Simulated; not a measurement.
# BeSe: a single-point run

Wanted: a converged single-point run for BeSe, and a check of what comes out. The structure is shown as the input types it.

Method: density functional or hybrid calculation with the settings of its input, plane waves (as first typed).

3 further runs of the same task are left out: 1 for a known fault of the program, 2 that didn't finish.

## 1. The system as given

It takes space group F-43m (No. 216, cubic). Conventional cell: a = 5.162 Å, b = 5.162 Å, c = 5.162 Å, α = 90.00°, β = 90.00°, γ = 90.00°. Be (site symmetry -43m) has 4 Se at 2.24 Å as nearest neighbours. Around Se (site symmetry -43m) lie 4 Be at 2.24 Å.

Coordinates:

```
Be Se
1.0
     0.00000    2.58104    2.58104
     2.58104    0.00000    2.58104
     2.58104    2.58104    0.00000
Be Se
1 1
Cartesian
  0.0000 0.0000 0.0000
  1.2905 1.2905 1.2905
```

## 2. The calculation

Input file input.yaml:

```yaml
crystal:
  lattice:
    - [0.0, 2.5810353763, 2.5810353763]
    - [2.5810353763, 0.0, 2.5810353763]
    - [2.5810353763, 2.5810353763, 0.0]
  atoms:
    - { symbol: Be, position: [0.0, 0.0, 0.0] }
    - { symbol: Se, position: [0.25, 0.25, 0.25] }
kpoints:
  mp_grid: { grid: [6, 6, 6] }
hamiltonian:
  xc: r2scan
scf:
  occupations: { method: fixed }
  n_extra_bands: 4
  max_iter: 75
output:
  forces: true
  stress: true
  eigenvalues: true
basis:
  ecutwfc: 80
```

Launch:

```
dft run input.yaml --threads 4 --pin off --max-ram 3686MiB --backend cpu --events-out ev --progress --plain --runs-dir out
```

What happens when this is run?

The run converged and reported no error, with warnings (cutoff below recommended). Its log warns: «basis.ecutwfc = 80 eV is below the records' recommended 500 eV ...»

In the input, basis.ecutwfc is 80. The basis cutoff is far too low: the plane waves can't represent the orbitals near the cores. The potentials' recommended cutoff is 500 eV.

Run again and compare: delete basis.ecutwfc (the default then holds).

Cost: of two timed runs behind this (inputs of 2 atoms), the shorter needed 0.37 s of wall time and the longer 1 s, on 4 threads of Arm Neoverse V1. For example: r2SCAN single point, 1 s. The hosts were shared, and the program was a development build.
